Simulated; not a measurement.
Level of theory: DFT PBE, scalar-relativistic, plane waves, PAW. Cutoff 420 eV, Γ-centred meshes of about 0.25 Å⁻¹ or finer for metals and 0.3 Å⁻¹ for insulators (2π included), Gaussian smearing. No spin polarisation.

Relaxed structures of In₂SbN₃, with energies over the first row. Coordination counts N atoms around In and Sb (those within 1.25 times the shortest such distance or 1.15 times the sum of covalent radii; a plus sign parts nearer from farther groups; the shortest distance is added where it is long for a bond; a slash parts the counts of unlike sites).

| # | form | sites | V (Å³/atom) | coordination | ΔE (meV/atom) |
| --- | --- | --- | --- | --- | --- |
| 1 | P1 | In 1a, 1a; Sb 1a; N 1a, 1a, 1a | 34.1 | In 1/2, Sb 1 | 0 |
| 2 | Pm | In 1a, 1b; Sb 1a; N 1b, 1a, 1a | 23.9 | In 1/1+3 from 3.3 Å, Sb 2 | 6 |
| 3 | Amm2 | In 4c; Sb 2a; N 4e, 2a | 27.7 | In 1, Sb 1+2 | 10 |

A further structure, relaxed alike:

```
In Sb N
1.0
     5.46149   -1.58924    0.00000
     5.46149    1.58924    0.00000
    -5.04696    0.00000   10.52051
In Sb N
2 1 3
Direct
  0.88904 0.88904 0.82398
  0.06815 0.06815 0.15548
  0.72491 0.72491 0.97447
  0.02175 0.02175 0.49223
  0.92629 0.92629 0.50294
  0.36988 0.36988 0.05090
```

Question: Where does it fall in the ranking, and at what energy?

Answer: It is the highest, 88 meV/atom above row 1, with space group Cm (No. 8) and 30.4 Å³/atom. The shortest distance is 1.10 Å (N–N) in this cell and 1.10 Å (N–N) in row 1. This cell and row 1 both hold N–N pairs as short as in free N₂ molecules. In on its first site has 1 Sb at 3.00 Å, 2 N at 3.17 Å, 2 In at 3.18 Å, 1 In at 3.50 Å, 2 Sb at 3.67 Å and 1 N at 3.94 Å; around In on its second site lie 2 N at 2.53 Å, 2 In at 3.18 Å, 3 Sb at 3.42–3.61 Å and 1 In at 3.50 Å; Sb is surrounded by 2 N at 2.15 Å, 1 In at 3.00 Å, 2 Sb at 3.18 Å, 1 In at 3.42 Å and 4 In at 3.61–3.67 Å; N on its first site is surrounded by 1 N at 1.10 Å; 2 more sites not described.

Even the lowest cell shown lies +0.32 eV/atom against the elements' standard structures at this level. For metals, differences of a few meV/atom aren't resolved. No dispersion correction is applied, so the spacing and binding between layers, chains or molecules are poorly described (P1, Amm2, Cm), and this can change margins and order among such cells. These runs have no spin–orbit coupling, which can matter for Sb. Cells relaxed within their symmetry can be saddle points. Some types were kept out of the candidates beforehand, so the set may lack a known form.

Cost: 4 of the runs behind this (PBE cell relaxation; inputs of 6 atoms) needed 55 s to 6 min of wall time each, on 1 to 4 threads of Arm Neoverse V2. Launch command of the longest: `dft run input.yaml --threads 1 --pin off --max-ram 2560MiB --backend cpu --events-out ev --progress --plain --runs-dir out`. The hosts were shared with other jobs. The program was a development build.
